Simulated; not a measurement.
# What DFT gives for TiTe

```
Ti Te
1.0
     0.00000    2.95811    2.95811
     2.95811    0.00000    2.95811
     2.95811    2.95811    0.00000
Ti Te
1 1
Direct
  0.00000 0.00000 0.00000
  0.50000 0.50000 0.50000
```

Level: PBE, with U_eff = 6.72 eV on Ti d (all-electron-ortho-atomic projectors), collinear spin; 420 eV; 7×7×7 Γ-centred mesh; fermi-dirac occupations (width 0.0489 eV); the program, fixed geometry.

Magnetic state (reached from a saved solution, and it need not be the lowest): Ti1 up.

**Moments.** Ti1 +1.85 μB of spin moment in Bader basins; net size 2.00 μB a cell.
**Stress.** The pressure is 8.2 GPa (compression positive), so with the atoms held at these fractions the cell would first expand.
**Band edges.** Within 0.7 eV of the edges, the states project mainly on Te p (81 %) and Ti d (17 %) below the gap and on Ti s (65 %) and Ti d (18 %) above it.
**Electronic structure.** The gap is 1.71 eV, indirect or between spins (the least direct gap found is 2.93 eV).
**Charges.** Bader charges in e: Ti +1.35, Te -1.35. In the mean Ti gives up most and Te takes most.

Origin: a known structure type with other elements, at an estimated volume, so it need not be a known compound. Caveats: no spin-orbit coupling, which can shift this gap by tenths of an eV; the mesh misses a band edge that the path finds.

The run behind this (2 atoms in its input) took 70 s on one thread (processor not recorded). The program was a development build.
